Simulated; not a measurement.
These are results of an electronic-structure code, DFT PBE, scalar-relativistic, plane waves, PAW, and for the lanthanide a 4f-in-core norm-conserving potential, not measurements. All cells share a 770 eV cutoff and Γ-centred k meshes spaced at most about 0.3 Å⁻¹ (about 0.25 or finer for metals, 2π included). No spin polarisation.

These are static total energies at zero pressure.

Two forms of ErB were relaxed alike.

1.

```
Er B
1.0
     3.59455    0.00000    0.00000
    -1.79727    3.11297    0.00000
     0.00000    0.00000    3.31021
Er B
1 1
Direct
  0.00000 0.00000 0.00000
  0.33333 0.66667 0.50000
```

2.

```
Er B
1.0
     3.16886    0.00000    0.00000
     0.00000    3.16886    0.00000
     0.00000    0.00000    3.16886
Er B
1 1
Direct
  0.00000 0.00000 0.00000
  0.50000 0.50000 0.50000
```

Question: Which would you expect to be lower, and how large is the difference?

Answer: Cell 2 is lower, by 285 meV/atom. Cell 1 has the tungsten carbide type, space group P-6m2 (No. 187), 18.5 Å³/atom and no gap on its mesh; cell 2 has the caesium chloride type, space group Pm-3m (No. 221), 15.9 Å³/atom and no gap. Counting B atoms around Er (those within 1.25 times the shortest such distance or 1.15 times the sum of covalent radii, 1.27 where that leaves under three), cell 1 has Er 6 and cell 2 has Er 8. The denser one is the lower, and pressure would at first widen the difference. Even the lower one lies +0.21 eV/atom against the reference forms of the elements (uncorrected), so neither is stable at this level. In cell 1, Er is surrounded by 6 B at 2.65 Å; B is surrounded by 6 Er at 2.65 Å. In cell 2, Er has 8 B at 2.74 Å and 6 Er at 3.17 Å; B has 8 Er at 2.74 Å and 6 B at 3.17 Å. Both come from invented guesses.

Cells relaxed within their symmetry can be saddle points.

The lanthanide is trivalent by construction, without f bands, f moments or other valences.
